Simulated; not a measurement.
Crystal: Li3Sb.

```
CELL_PARAMETERS angstrom
4.85262 0.00000 0.00000
-2.42631 4.20249 0.00000
0.00000 0.00000 5.31163
ATOMIC_POSITIONS crystal
Li 0.00000 0.00000 0.50000
Li 0.33333 0.66667 0.00000
Li 0.66667 0.33333 0.00000
Sb 0.00000 0.00000 0.00000
```

The cell was built by a generator and needn't be a form met in nature.

Base run:

| Item | Value |
| --- | --- |
| Program | unnamed code |
| Functional | PBEsol |
| Potentials or basis | built-in PAW |
| Cutoff | 420 eV |
| Density cutoff | 1680 eV |
| k mesh | 5 × 5 × 4 |
| Occupations | fermi-dirac, width 0.05 eV |
| Spin | no spin polarisation |

Its results: band gap on the k mesh 1.04 eV, indirect (least direct gap 1.22 eV); pressure -0.4 GPa.

**Question.** The run is repeated on the same cell with these changes: spin from no spin polarisation to spin-orbit coupling, no magnetisation; potential files from those of the base run to others of the same set. What comes out?

**Answer.** Band gap on the k mesh 0.85 eV, indirect (least direct gap 1.04 eV); pressure -0.5 GPa.

Spin-orbit coupling splits the band edges, which narrows the gap.

Caveats: the k mesh misses the band edges, so the gap on the mesh is wider than the one along the path; the PAW data sets come from PBE, with cores solved anew for the run's functional, which leaves a small shift of forces and pressure; spin-orbit coupling is left out, which moves the levels of the heavy elements (some runs).

Not every run made on this cell is shown here.

Wall-clock times with 4 atoms in the input: PBEsol band structure, 5 s; PBEsol band structure with spin-orbit coupling, 27 s. They ran on 2 threads of Arm Neoverse V2. Launch command: `dft run input.yaml --threads 2 --pin off --max-ram 5632MiB --backend cpu --events-out ev --progress --plain --runs-dir out`. This isn't a like-for-like benchmark. The hosts were shared, and the program was a development build.
